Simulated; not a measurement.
Computed with DFT PBE, scalar-relativistic, plane waves, PAW. All cells share a 420 eV cutoff and Γ-centred k meshes spaced at most about 0.3 Å⁻¹ (about 0.25 or finer for metals, 2π included). Collinear spin in cells that started with moments and kept them past the coarse steps, no spin elsewhere.

Temperature and zero-point effects are left out.

Compare these two cells of CaOsO2, each relaxed at this level.

A. (site moments under 0.1 μB)

```
Ca Os O
1.0
     2.87411    0.00000    0.00000
     0.00000    2.87411    0.00000
     0.00000    0.00000    6.36151
Ca Os O
1 1 2
Direct
  0.50000 0.50000 0.50000
  0.00000 0.00000 0.00000
  0.00000 0.00000 0.29733
  0.00000 0.00000 0.70267
```

B. (no spin)

```
Ca Os O
1.0
     2.86567    0.00000    0.00000
     0.00000    6.20901    0.00000
     0.00000    0.00000    6.24385
Ca Os O
2 2 4
Direct
  0.50000 0.50000 0.00000
  0.50000 0.00000 0.00000
  0.00000 0.18265 0.50000
  0.00000 0.81735 0.50000
  0.00000 0.25026 0.20155
  0.00000 0.74974 0.20155
  0.00000 0.25026 0.79845
  0.00000 0.74974 0.79845
```

**Question.** Which is lower in energy, and by how much?

**Answer.** B is lower, by 161 meV/atom. A has space group P4/mmm (No. 123), 13.1 Å³/atom and no gap on its mesh; B has space group Pmmm (No. 47), 13.9 Å³/atom and no gap. The lower one is the more open, so pressure narrows the difference. In A, Ca has 8 O at 2.41 Å and 4 Ca at 2.87 Å; Os has 2 O at 1.89 Å; around O lie 1 Os at 1.89 Å and 4 Ca at 2.41 Å. In B, Ca on its first site has 8 O at 2.46 Å, 2 Ca at 2.87 Å and 2 Ca at 3.10 Å; around Os lie 2 O at 1.91 Å and 1 Os at 2.27 Å; O is surrounded by 1 Os at 1.91 Å and 4 Ca at 2.46 Å; 1 more site not described. Both come from invented guesses.

Spin–orbit coupling, which can matter for Os, is left out. Cells relaxed within their symmetry can be saddle points. The Pmmm cell of CaOsO2 came from shaking the P4/mmm one.

Of two of the runs behind this (PBE cell relaxation; inputs of 4 to 8 atoms), the shorter needed 2.5 min of wall time and the longer 2.8 min, on one thread of Arm Neoverse V2. Launch command: `dft run input.yaml --threads 1 --pin off --max-ram 2560MiB --backend cpu --events-out ev --progress --plain --runs-dir out`. The hosts were shared, so the times are rough. The program was a development build.
